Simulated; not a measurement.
input.yaml

```yaml
crystal:
  lattice:
    - [0.0, 2.9054374955, 2.9054374955]
    - [2.9054374955, 0.0, 2.9054374955]
    - [2.9054374955, 2.9054374955, 0.0]
  atoms:
    - { symbol: Pd, position: [0.125, 0.125, 0.125] }
    - { symbol: Pd, position: [0.875, 0.875, 0.875] }
hamiltonian:
  xc: pbe
  pseudopotentials:
    kind: paw_fr
    paw:
      Pd: "pseudopotentials/Pd.paw"
basis:
  ecutwfc: 420
  fft_grid_basis: typed
kpoints:
  mp_grid: { grid: [9, 9, 9], shift: [0, 0, 0] }
magnetization:
  noncollinear: true
  spin_orbit: true
scf:
  occupations: { method: fermi_dirac, width: 0.1 }
```

Terminal output

```
Engine: dft, x86_64-unknown-linux-gnu
Pseudopotentials: kind: paw_fr
Pseudopotential: Pd, paw_fr, valence charge 18, recommended cutoff 420 eV (normal) 
Functional definition: PBE
  parameter kappa = 0.804
  parameter beta = 0.06672455060314922
  exchange = pbe_x(kappa = kappa, mu = beta*pi^2/3)
  correlation = pbe_c(beta = beta)
non-collinear run that drives no moment, with spin-orbit: no starting moment large enough to seed its density (crystal.atoms[].spin), no starting occupations that ask for one, no magnetisation constraint and no magnetic field, so the semilocal B_xc is pinned to zero
Crystal: 2 atoms, lattice volume = 49.053 Å³
Basis set: ecut = 420 eV, 941 PW (Γ)
Bands: 44, of which v1, the nominal top of the filled ones, is band 36 counted from 1 (35 counted from 0)
Symmetry: 48 space group operations + 48 with time reversal
Magnetic group: BNS 227.129 (UNI 1631), of the structure as read, at distance tolerance 3.7e-5 Å
k-points: 35 of 729
Projection manifold: j_resolved (fully-relativistic pseudo-atomic orbitals)
Non-local potential: Pd, projectors of the file, l = 0: 2, l = 1: 4, l = 2: 4, l = 3: 2
PAW form: soft (Blöchl's): semilocal exchange-correlation on the pseudo side does not see the compensation charge
PAW one-centre angular grid: Pd, 590 points (default); XC on 64 Gauss nodes
Initial density: superposition of atomic densities (chi_scale 0.1, normalization cell)
Initial wavefunctions: pseudopotential atomic-orbital guess
Functional: x = pbe(κ = 0.804, μ = 0.2195149727645171), c = pbe(β = 0.06672455060314922)
SCF iter   1: F=—  HF=-13949.723481 eV  |F-HF|=—  |Δ(HF+E_count)|=         —  Δρ=1.26e-1  dr2=9.66e0  dr2_m=0.00e0 (ungated)  ethr=3.10e-3  |M|=0.00e0 ∫|m|=0.00e0 μB  |m|>n=0.0e0 m-floor=0.0e0 τ_xc=0.0e0  β_m=0.30  ⟨swp⟩=9.3  Hψ=3983  notcnv=0  defer=24
SCF iter   2: F=—  HF=-13948.118504 eV  |F-HF|=—  |Δ(HF+E_count)|=    1.60e0  Δρ=6.07e-2  dr2=2.37e0  dr2_m=0.00e0 (ungated)  ethr=3.10e-3  |M|=0.00e0 ∫|m|=0.00e0 μB  |m|>n=0.0e0 m-floor=0.0e0 τ_xc=0.0e0  β_m=0.43  ⟨swp⟩=2.3  Hψ=1404  notcnv=0  defer=38
SCF iter   3: F=—  HF=-13947.639613 eV  |F-HF|=—  |Δ(HF+E_count)|=   4.79e-1  Δρ=1.64e-2  dr2=6.38e-2  dr2_m=0.00e0 (ungated)  ethr=3.10e-3  |M|=0.00e0 ∫|m|=0.00e0 μB  |m|>n=0.0e0 m-floor=0.0e0 τ_xc=0.0e0  β_m=0.65  ⟨swp⟩=2.3  Hψ=1285  notcnv=0  defer=34
SCF iter   4: F=—  HF=-13947.642291 eV  |F-HF|=—  |Δ(HF+E_count)|=   2.68e-3  Δρ=2.64e-3  dr2=3.04e-3  dr2_m=0.00e0 (ungated)  ethr=1.77e-4  |M|=0.00e0 ∫|m|=0.00e0 μB  |m|>n=0.0e0 m-floor=0.0e0 τ_xc=0.0e0  β_m=0.82  ⟨swp⟩=2.0  Hψ=1540  notcnv=0  defer=42
SCF iter   5: F=—  HF=-13947.641883 eV  |F-HF|=—  |Δ(HF+E_count)|=   4.08e-4  Δρ=5.25e-4  dr2=1.09e-4  dr2_m=0.00e0 (ungated)  ethr=8.45e-6  |M|=0.00e0 ∫|m|=0.00e0 μB  |m|>n=0.0e0 m-floor=0.0e0 τ_xc=0.0e0  β_m=0.87  ⟨swp⟩=2.0  Hψ=1110  notcnv=0  defer=42
SCF iter   6: F=—  HF=-13947.641879 eV  |F-HF|=—  |Δ(HF+E_count)|=   3.99e-6  Δρ=6.43e-5  dr2=1.68e-6  dr2_m=0.00e0 (ungated)  ethr=3.03e-7  |M|=0.00e0 ∫|m|=0.00e0 μB  |m|>n=0.0e0 m-floor=0.0e0 τ_xc=0.0e0  β_m=0.91  ⟨swp⟩=2.8  Hψ=1493  notcnv=0  defer=42
SCF iter   7: F=—  HF=-13947.641883 eV  |F-HF|=—  |Δ(HF+E_count)|=   4.74e-6  Δρ=3.04e-6  dr2=2.14e-9  dr2_m=0.00e0 (ungated)  ethr=2.78e-10  |M|=0.00e0 ∫|m|=0.00e0 μB  |m|>n=0.0e0 m-floor=0.0e0 τ_xc=0.0e0  β_m=0.91  ⟨swp⟩=3.0  Hψ=1907  notcnv=0
SCF iter   8: F=-13947.641883 eV  HF=-13947.641883 eV  |F-HF|=1.27e-11  |Δ(HF+E_count)|=   2.74e-9  Δρ=3.21e-7  dr2=3.69e-11  dr2_m=0.00e0 (ungated)  ethr=5.95e-12  |M|=0.00e0 ∫|m|=0.00e0 μB  |m|>n=0.0e0 m-floor=0.0e0 τ_xc=0.0e0  ⟨swp⟩=1.0  Hψ=2277  notcnv=0
SCF 1 converged in 8 iterations: F = -13947.641883 eV  dr2 = 3.69e-11
SCF converged after 8 iterations
Magnetization: |M| = 0.0000 μB,  M = (+0.0000, +0.0000, +0.0000) μB
Absolute magnetization: 0.0000 μB (∫|m|)
  site 0: m = (+0.0000, +0.0000, +0.0000) μB, |m| = 0.0000 μB  (R = 1.04 Å)
  site 1: m = (+0.0000, +0.0000, +0.0000) μB, |m| = 0.0000 μB  (R = 1.04 Å)
Free energy (F): -13947.641883 eV
Harris-Foulkes:  -13947.641883 eV  (|F-HF|=1.27e-11)
Internal energy: -13947.468454 eV  (E = F + TS)
E sigma→0 (E₀):  -13947.555169 eV
Entropy (-TS):   -0.173429 eV (-86.715 meV/atom)
Fermi energy:    9.968177 eV
--- Per-component energies (eV) ---
  E_band       = -618.065659
  E_kinetic    = 1027.181277
  E_local      = -5489.338320  (includes V_loc(G=0)·N_el)
  E_nonlocal   = 433.912284
  E_hartree    = 2244.984885
  E_xc         = -334.277349
  E_vxc        = -418.849466  (∫ρ·V_xc dr)
  E_paw        = -7504.933010  (= ΣΔE_a)
  E_vpaw       = -660.941950  (= ΣTr[D̂ρ^β])
  E_aug_tail   = 0.000378  (compensation charges beyond the density's cutoff)
  E_ewald      = -4324.998600
  E_smearing   = -0.173429  (= −TS)
  E_closure    = 0.000000  (closes the sum)
  Σ components = -13947.641883   (vs F -13947.641883, Δ=0.00e0)
```

Launched by

```sh
dft run input.yaml --threads 1 --pin off --max-ram 3584MiB --backend cpu --events-out ev --progress --plain --runs-dir out
```

On 1 thread of Intel(R) Xeon(R) Platinum 8259CL CPU @ 2.50GHz (Skylake/Cascade Lake) (shared host) this took about 13 s of wall time and 13 s of CPU time.
